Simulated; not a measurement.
# Si₂F₃: computed properties

These are results of DFT PBE, scalar-relativistic, plane waves, PAW, not measurements.

Plane waves to 420 eV, a k mesh through Γ of 16×16×4 on the computed 5-atom cell and Gaussian smearing (0.10 eV); no spin polarisation.

The structure is relaxed at this level of theory with its symmetry kept, and needn't be the ground state of this composition.

```
CELL_PARAMETERS angstrom
2.50534 -1.32298 -0.00850
2.50534 1.32298 -0.00850
-1.17995 0.00000 10.00795
ATOMIC_POSITIONS crystal
Si 0.45343 0.45343 0.30786
Si 0.54657 0.54657 0.69214
F 0.00000 0.00000 0.50000
F 0.08168 0.08168 0.83699
F 0.91832 0.91832 0.16301
```

| Item | Value |
| --- | --- |
| Space group | C2/m (No. 12) |
| Volume per atom | 13.26 Å³ |
| Formation energy from the elements' standard states (uncorrected) | -1.275 eV/atom |
| Kohn–Sham band gap | none (metal) |
| Density of states at the Fermi level | 1.3 states/eV per cell |
| Orbital (Löwdin) character within 0.5 eV of the Fermi level | Si 3p 45 %, Si 3s 28 %, F 2p 24 % |
| Bader charge by site (e) | Si (2 in the cell) 1.21, F (1 in the cell) -0.75, F (2 in the cell) -0.84 |

The cell holds layers, chains or molecules and no dispersion correction was added, so their binding is poorly described.

The cell was found from a structure generator's guess, not taken from experiment. Löwdin shares on free-atom orbitals overweight diffuse shells.

Wall time of the runs with 5 atoms in the input, where recorded: PBE single point, 3.6 min; PBE cell relaxation, 8.6 min. They ran on one thread of Intel Xeon at 2.5 GHz (Skylake/Cascade Lake). The times give a sense of scale, and aren't a controlled comparison. The hosts were shared with other jobs. The program was a development build.
